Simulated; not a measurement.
**Sr3Ti2O7 under strain — Sr-87 nuclear quadrupole resonance**

Cell: a structure deposited in the COD, relaxed with PBE at fixed cell and then changed (z compressed by 3 %, ions relaxed).

```yaml
crystal:
  lattice:
    - [-1.94950, 1.94950, 9.89400]
    - [1.94950, -1.94950, 9.89400]
    - [1.94950, 1.94950, -9.89400]
  atoms:
    - { symbol: Sr, position: [0.50000, 0.50000, 0.00000] }
    - { symbol: Sr, position: [0.31584, 0.31584, 0.00000] }
    - { symbol: Sr, position: [0.68416, 0.68416, 0.00000] }
    - { symbol: Ti, position: [0.09839, 0.09839, 0.00000] }
    - { symbol: Ti, position: [0.90161, 0.90161, 0.00000] }
    - { symbol: O, position: [0.00000, 0.00000, 0.00000] }
    - { symbol: O, position: [0.19573, 0.19573, 0.00000] }
    - { symbol: O, position: [0.80427, 0.80427, 0.00000] }
    - { symbol: O, position: [0.59647, 0.09647, 0.50000] }
    - { symbol: O, position: [0.09647, 0.59647, 0.50000] }
    - { symbol: O, position: [0.40353, 0.90353, 0.50000] }
    - { symbol: O, position: [0.90353, 0.40353, 0.50000] }
```

Sites (sets of like atoms) are named by element and the number of their first atom in this list.

Computed with an electronic-structure code: DFT, PBE, plane waves and PAW, scalar-relativistic, 420 eV cutoff, Γ-centred 11×11×11 k-points, Fermi–Dirac smearing 0.02 eV.

Sr-87: I = 9/2, Q = 305.0 mb (year-2017 value). Static lattice, zero field.

(1) At which frequencies do the Sr-87 NQR lines lie?

Answers

(1) For I = 9/2 and η = 0 the lines are |C_Q|/24 times 1, 2, 3 and 4; η shifts the lowest up most.

| site | atoms | V_zz (10²¹ V/m²) | C_Q (MHz) | η | line frequencies (MHz) |
| --- | --- | --- | --- | --- | --- |
| Sr1 | 1 | 1.25 | 9.23 | 0.00 | 0.385, 0.769, 1.15, 1.54 |
| Sr2 | 2, 3 | -6.66 | -49.2 | 0.00 | 2.05, 4.10, 6.14, 8.19 |

An axis of threefold or higher order runs through Sr1 and Sr2, so V_zz lies along it and η is zero.

Without spin–orbit coupling (the program notes it for Sr) the gradients can shift by some per cent, and by up to a factor of two, as the program warns. At this changed cell the PBE pressure is 8 GPa.

The relaxation (5 steps) took 87 s of wall time (5.7 min of CPU time) and 1.3 GiB at its peak, on 4 threads of Arm Neoverse V1 (aarch64; 8 cores open to the job, memory cap 8.0 GiB, no GPU), a shared host with a load of 0.9 a core.
